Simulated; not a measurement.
**Ti2TeP2 under compression: one row to predict**

The structure comes from a generated guess, relaxed at this level; another structure or a mixture of phases may lie lower.

Theory: DFT PBE, scalar-relativistic, plane waves, PAW. Plane waves to 420 eV, a 6×6×10 mesh through Γ for the 5-atom cell and 0.10 eV Gaussian smearing; no spin polarisation.

```cif
data_structure
_symmetry_space_group_name_H-M 'P 1'
_symmetry_Int_Tables_number 1
_cell_length_a 5.4884
_cell_length_b 5.4884
_cell_length_c 3.4189
_cell_angle_alpha 90.000
_cell_angle_beta 90.000
_cell_angle_gamma 114.558
_cell_volume 93.67
loop_
_atom_site_label
_atom_site_type_symbol
_atom_site_fract_x
_atom_site_fract_y
_atom_site_fract_z
_atom_site_occupancy
Ti1 Ti 0.00000 0.50000 0.00000 1
Ti2 Ti 0.50000 0.00000 0.00000 1
Te1 Te 0.00000 0.00000 0.00000 1
P1 P 0.62706 0.37294 0.50000 1
P2 P 0.37294 0.62706 0.50000 1
```

The cell was set to several volumes, with shape and atoms relaxed at each where symmetry leaves them free. Pressure is positive in compression, and energies count from the lowest row. No row has a gap on its mesh.

```tsv
row	V (Å³/atom)	P (GPa)	ΔE (meV/atom)
1	16.486	15.96	100.3
2	17.048	11.00	53.1
3	17.610	?	?
4	18.172	3.10	5.3
5	18.734	0.00	0.0
6	19.296	-2.67	4.7
7	19.858	-4.95	18.2
8	20.607	-7.48	47.4
```

Problem. Find B = −V·ΔP/ΔV from rows 4 and 6 and from rows 1 and 2, and from the two its slope B′ and its value B0 at zero pressure.

Solution. Rows 4 and 6 give −(18.172 + 19.296)/2 × (-2.67 − (3.10))/(19.296 − 18.172) = 96.2 GPa at a mean pressure of 0.22 GPa. Rows 1 and 2 give −(16.486 + 17.048)/2 × (11.00 − (15.96))/(17.048 − 16.486) = 148.0 GPa at a mean pressure of 13.48 GPa. So B′ = (148.0 − 96.2)/(13.48 − (0.22)) = 3.91 and B0 = 96.2 − 3.91 × (0.22) = 95.3 GPa. A third-order Birch–Murnaghan fit to all the energies gives B0 = 95.6 GPa and B′ = 4.2.

Problem. Estimate the pressure and energy of row 3.

Solution. From row 5, V0 = 18.734 × (1 + (0.00)/95.3) = 18.734 Å³/atom. Murnaghan's form P = (B0/B′)·[(V0/V)^B′ − 1] gives (95.3/3.91) × [(18.734/17.610)^3.91 − 1] = 6.67 GPa; the computed pressure is 6.73 GPa, so the estimate is off by -0.06 GPa. The work of compression from row 4, with the mean of the two pressures, gives ΔE = 5.3 + (6.67 + 3.10)/2 × (18.172 − 17.610)/160.2 × 1000 = 22.4 meV/atom (1 eV/Å³ = 160.2 GPa); the computed value is 22.3 meV/atom.

These runs have no spin–orbit coupling, which can matter for Te. All volumes keep the k mesh of the relaxed cell. A later test with randomly moved atoms came back to the same energy, though modes that don't fit the test's cell weren't probed.

Timing: 9 of the runs behind this (inputs of 5 atoms; 1 unconverged or failed) lasted 57 s to 2.3 min of wall time each (median 74 s), on one thread of Arm Neoverse V1. Of these: PBE fixed-volume relaxation (7 runs), 57 to 81 s each; PBE cell relaxation, 1.7 min. Launch command: `dft run input.yaml --threads 1 --pin off --max-ram 2560MiB --backend cpu --events-out ev --progress --plain --runs-dir out`. The times give a sense of scale, and aren't a controlled comparison. The hosts were shared, and the program was a development build.
